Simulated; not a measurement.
This guess for V₃Te₈Mo is about to be relaxed.

```cif
data_structure
_symmetry_space_group_name_H-M 'P 1'
_symmetry_Int_Tables_number 1
_cell_length_a 3.6558
_cell_length_b 3.6558
_cell_length_c 29.0405
_cell_angle_alpha 90.000
_cell_angle_beta 90.000
_cell_angle_gamma 120.000
_cell_volume 336.13
loop_
_atom_site_label
_atom_site_type_symbol
_atom_site_fract_x
_atom_site_fract_y
_atom_site_fract_z
_atom_site_occupancy
V1 V 0.33333 0.66667 0.00000 1
V2 V 0.66667 0.33333 0.25000 1
V3 V 0.66667 0.33333 0.75000 1
Te1 Te 0.33333 0.66667 0.18550 1
Te2 Te 0.33333 0.66667 0.68550 1
Te3 Te 0.66667 0.33333 0.93550 1
Te4 Te 0.66667 0.33333 0.43550 1
Te5 Te 0.33333 0.66667 0.31450 1
Te6 Te 0.33333 0.66667 0.81450 1
Te7 Te 0.66667 0.33333 0.06450 1
Te8 Te 0.66667 0.33333 0.56450 1
Mo1 Mo 0.33333 0.66667 0.50000 1
```

All numbers below come from DFT PBE, scalar-relativistic, plane waves, PAW. Cutoff 420 eV, Gaussian smearing, Γ-centred meshes. Cell and atoms relax first on a coarse mesh and then on a converged one. In between, the cell is made exact in the group found at 0.06 Å. The steps can't lower the symmetry of their start. Collinear spin, starting moments V 2.0 (×3) μB.

A guess keeps its type if space group and coordination stay and the shape of the cell changes little (axis ratios within about 15 %, angles within 6°); the volume may change.

Question: Will the relaxed cell still be of the starting type?

Answer: It keeps its type. The symmetry stays P-6m2 (No. 187). The volume per atom stays near 27.9 Å³. The shortest distance goes from 2.82 Å (Te–Mo and V–Te) to 2.72 Å (V–Te). The ratio c/a of the conventional cell changes by a factor of 1.05. Counting neighbours within 15 % of an atom's shortest distance, the start has Mo 6, Te 3, V 6 and the end Mo 6, Te 3, V 6.

Formation energies are uncorrected and refer to the elements' standard structures at the same level.

Question: At what energy does it end?

Answer: −0.298 eV/atom. Whether it is stable depends on the other phases of the system, which aren't compared here.

The last run used collinear spin, a 12×12×2 mesh (in the run's order of axes) for its 12-atom cell and Gaussian smearing of 0.01 eV. Weakly bound directions are ill-defined at this level, which has no dispersion term. Spin–orbit coupling, which can matter for Te, is left out. The reference form of Te is held partly by dispersion forces, which this level lacks. Another magnetic order may lie lower. Symmetry constrained the relaxation, so the result can be a saddle point.

Wall-clock times with 12 atoms in the input, where recorded: PBE single point, 38 s; PBE cell relaxation (2 runs), 2.7 to 16 min each. They ran on 4 threads of Arm Neoverse V2. Launch command: `dft run input.yaml --threads 4 --pin off --max-ram 8192MiB --backend cpu --events-out ev --progress --plain --runs-dir out`. This isn't a like-for-like benchmark. The hosts were shared, and the program was a development build.
